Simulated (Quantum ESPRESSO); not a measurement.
GdO in Quantum ESPRESSO: the effect of functional

The system is GdO.

```
Gd O
1.0
     3.11330    0.00000    0.00000
    -3.11330    5.39239    0.00000
     0.00000    0.00000    3.03843
Gd O
2 2
Direct
  0.00000 0.00000 0.00000
  0.00000 0.50000 0.00000
  0.66667 0.16667 0.50000
  0.66667 0.66667 0.50000
```

The cell comes from a database or a generator and needn't be the stable form of this composition.

Alike in all runs:

```yaml
Program: Quantum ESPRESSO 7.5
Task: single point
Potentials_or_basis: SSSP 1.3 efficiency PBE
Cutoff: 748 eV
Density_cutoff: 5987 eV
k_mesh: 5 × 5 × 4
Occupations: gaussian, width 0.05 eV
Spin: collinear spin, antiferromagnetic start
Starting_moments: "[7.0, 0.0, -7.0, -0.0] μB"
Hubbard_terms: Gd f U = 7 eV
```

```tsv
functional	pressure (GPa)	largest force (eV/Å)
LDA	24.0	0.02
PBEsol	29.7	0.03
PBE	38.0	0.05
revPBE	41.3	0.07
RPBE	?	?
PW91	37.5	0.05
```

Question: What does the run with functional RPBE give?

Answer: Pressure 42.5 GPa; largest force 0.07 eV/Å.

Caveats: all runs use coarse meshes; the potentials were made for another functional, which shifts forces and pressure (some runs); the pressure on the cell as given is tens of GPa (some runs).

Wall time of the runs with 4 atoms in the input: LDA+U single point, 75 s; PBEsol+U single point, 86 s; PBE+U single point, 87 s; RPBE+U single point, 89 s; PW91+U single point, 90 s; revPBE+U single point, 1.7 min. They ran on 2 MPI ranks of Arm Neoverse V2. The times give a sense of scale, and aren't a controlled comparison. The hosts were shared with other jobs, which can slow a run.
